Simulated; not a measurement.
Relaxing SiRu in the zincblende type

First guess:

```xyz
2
Lattice="0.0000 2.8247 2.8247 2.8247 0.0000 2.8247 2.8247 2.8247 0.0000" Properties=species:S:1:pos:R:3 pbc="T T T"
Ru    0.0000    0.0000    0.0000
Si    1.4124    1.4124    1.4124
```

The calculation used DFT, PBE, PAW with the program's default frozen-core files, scalar-relativistic.

Cell and atoms relax within the symmetry of the start on a 11×11×11 k mesh with 0.08 eV Fermi–Dirac smearing.

The start is built from a prototype, known or not as a phase of this compound; the cutoff is 420 eV.

(1) What is the pressure of the first guess?

(2) What does it relax to?

(3) How much energy does the relaxation release?

## Answers

(1) -15.17 GPa.

(2) a = 5.315 Å, b = 5.315 Å, c = 5.315 Å, α = 90.00°, β = 90.00°, γ = 90.00° (conventional cell), 18.77 Å³ per atom:
```
CELL_PARAMETERS angstrom
0.00000 2.65741 2.65741
2.65741 0.00000 2.65741
2.65741 2.65741 0.00000
ATOMIC_POSITIONS crystal
Ru 0.00000 0.00000 0.00000
Si 0.25000 0.25000 0.25000
```

(3) 211 meV/atom.

Timing: the run behind this (2 atoms in its input) took 16 s of wall time on one thread (processor not recorded). The program was a development build.
